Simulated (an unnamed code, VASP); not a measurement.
# La in VASP and in the unnamed code

The input POSCAR:

```
La
1.0
    1.9748764300      3.2991111400     -0.0478132300
   -1.9545965000      3.2874031900     -0.0275463500
   -0.0321424200     -0.0690033500      6.4054450200
La
2
Direct
    0.3354590000      0.3092280000      0.2398330000
    0.6758160000      0.6785410000      0.7437740000
```

The input INCAR.step1:

```
SYSTEM = La
ALGO = Normal
EDIFF = 1E-5
ENCUT = 520
GGA = PE
ISIF = 2
ISMEAR = -1
LASPH = .TRUE.
LCHARG = .FALSE.
LREAL = .FALSE.
LWAVE = .TRUE.
NBANDS = 18
NELM = 100
PREC = Accurate
SIGMA = 0.1
```

INCAR.step2

```
SYSTEM = La
ALGO = Normal
EDIFF = 1E-7
ENCUT = 520
GGA = PE
HFSCREEN = 0.2079
ISIF = 2
ISMEAR = -1
ISTART = 1
LASPH = .TRUE.
LCHARG = .FALSE.
LHFCALC = .TRUE.
LREAL = .FALSE.
LWAVE = .FALSE.
NBANDS = 18
NELM = 100
PREC = Accurate
PRECFOCK = Normal
SIGMA = 0.1
```

The input KPOINTS:

```
k-points
0
G
  3 3 2
  0 0 0
```

Input for the unnamed code:

```yaml
crystal:
  lattice:
    - [1.97487643, 3.29911114, -0.04781323]
    - [-1.9545965, 3.28740319, -0.02754635]
    - [-0.03214242, -0.06900335, 6.40544502]
  atoms:
    - { symbol: La, position: [0.335459, 0.309228, 0.239833] }
    - { symbol: La, position: [0.675816, 0.678541, 0.743774] }
kpoints:
  mp_grid: { grid: [3, 3, 2], shift: [0, 0, 0] }
magnetization:
  spin_polarized: false
scf:
  occupations: { method: fermi_dirac }
hamiltonian:
  pseudopotentials: { kind: paw }
  xc: hse06
basis:
  ecutwfc: 420
  fft_grid_basis: typed
output:
  forces: true
  stress: true
  eigenvalues: true
  bader: true
  populations: true
  elf: true
  write_potential: true
  volumetric_format: npy
  dos:
    e_range: [-12, 8]
    de: 0.05
    projected: { site_lists: { La: [La] } }
    method: { smearing: { sigma: 0.1, scheme: gaussian } }
```

The cell was built by a generator and needn't be a form met in nature.

Alike in both runs: task single point; functional HSE06; k mesh 3 × 3 × 2; no spin polarisation.

|  | VASP | unnamed code |
| --- | --- | --- |
| version | VASP 6.6.1 | unnamed code |
| potentials or method | VASP PAW PBE potentials, release 64 (La) | PAW plane waves |
| plane-wave cutoff (eV) | 520 | 420 |
| occupations | fermi-dirac, width 0.1 eV | fermi-dirac |
| valence electrons in the cell | 22 | 22 |

```tsv
	VASP	unnamed code	unnamed code less VASP
pressure (GPa)	-3.7	-3.6	+0.07
largest component of the traceless stress (GPa)	1.18	1.16	-0.015
rms of the force components (eV/Å)	0.049	0.049	+0.0005
```

Atom by atom the forces differ by 0.002 eV/Å (rms over components). The unnamed code warned: «filled_band_counts_differ_across_k_points».

Caveats: the k mesh is coarse (spacing up to 0.62 Å⁻¹), so the values aren't converged, least of all with exact exchange; the PAW data sets were made with another functional, which shifts forces and pressure a little (VASP). Spin-orbit coupling is left out, which matters for the levels of La.
